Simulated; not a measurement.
K2MnAlC6N6: stable or not

The structure comes from a generated guess, relaxed at this level; another structure or a mixture of phases may lie lower.

Level of theory: DFT PBE, scalar-relativistic, plane waves, PAW. Cutoff 420 eV, Γ-centred 4×4×4 mesh (16-atom cell), Gaussian smearing of 0.02 eV, no spin polarisation.

Space group Fm-3m (No. 225). a = 10.088 Å, b = 10.088 Å, c = 10.088 Å, α = 90.00°, β = 90.00°, γ = 90.00°
```
atom  site  symmetry       x       y       z
   K    8c      -43m  0.2500  0.7500  0.7500
  Mn    4a      m-3m  0.0000  0.0000  0.0000
  Al    4b      m-3m  0.5000  0.0000  0.0000
   C   24e      4m.m  0.1874  0.0000  0.0000
   N   24e      4m.m  0.3048  0.0000  0.0000
```

The zero of energy is the elements' standard structures at the same level (N₂ as a molecule); no fitted shifts are applied.

Q: These tests were run: energy against the elements; phonons at Γ. What do they show?

A:

```json
{"test": "energy against the elements", "result": "−0.283 eV/atom"}
{"test": "phonons at Γ", "result": "imaginary modes down to 39i cm⁻¹"}
```

It fails one test: phonons at Γ. So it isn't even a local minimum.

The reference form of C is held partly by dispersion forces, which this level lacks. Trial moments died out on the coarse mesh, so the last step has no spin; another magnetic start might hold. The run for the phonons used a 4×4×4 k mesh.

Wall times, where recorded: PBE single point (16 atoms), 24 s; PBE cell relaxation (2 runs, 16 atoms), 30 to 67 s each; PBE phonon run, 18 min. They ran on one thread of Intel Xeon Platinum 8488C (Sapphire Rapids). The times give a sense of scale, and aren't a controlled comparison. The hosts were shared, so the times are rough. The program was a development build.
